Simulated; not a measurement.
All numbers below come from an electronic-structure code, DFT PBE, scalar-relativistic, plane waves, PAW. Settings: cutoff 420 eV, Γ-centred meshes spaced at most about 0.3 Å⁻¹, and about 0.25 Å⁻¹ or finer for metals (2π included), Gaussian smearing. No spin polarisation in the final relaxations.

These are static total energies at zero pressure. All come from trial cells, and lower structures may exist.

**Question.** These unrelaxed guesses for MgCdTe2 are each relaxed within their symmetry. Order them by the energy at which they end, lowest first.
A.

Space group P-3m1 (No. 164). a = 4.274 Å, b = 4.274 Å, c = 6.960 Å, α = 90.00°, β = 90.00°, γ = 120.00°
| atom | site | symmetry | x | y | z |
| --- | --- | --- | --- | --- | --- |
| Mg | 1b | -3m. | 0.0000 | 0.0000 | 0.5000 |
| Cd | 1a | -3m. | 0.0000 | 0.0000 | 0.0000 |
| Te | 2d | 3m. | 0.3333 | 0.6667 | 0.2500 |

B.

Space group P3m1 (No. 156). a = 4.281 Å, b = 4.281 Å, c = 6.937 Å, α = 90.00°, β = 90.00°, γ = 120.00°
| atom | site | symmetry | x | y | z |
| --- | --- | --- | --- | --- | --- |
| Mg | 1a | 3m. | 0.0000 | 0.0000 | 0.4960 |
| Cd | 1c | 3m. | 0.6667 | 0.3333 | 0.9960 |
| Te | 1c | 3m. | 0.6667 | 0.3333 | 0.3740 |
| Te | 1a | 3m. | 0.0000 | 0.0000 | 0.8740 |

**Answer.** B (ends in P3m1, 0 meV/atom), A (ends in P-3m1, 132 meV/atom).

Spin–orbit coupling, which can matter for Te, is left out. Cells relaxed within their symmetry can be saddle points. Some candidate types were left out of the draw beforehand, so a known form may be missing.

Of two of the runs behind this (PBE cell relaxation; inputs of 4 atoms), the shorter took 23 s of wall time and the longer 79 s, on one thread of Intel Xeon 6975P-C (Granite Rapids). Launch command: `dft run input.yaml --threads 1 --pin off --max-ram 2560MiB --backend cpu --events-out ev --progress --plain --runs-dir out`. The hosts were shared with other jobs. The program was a development build.
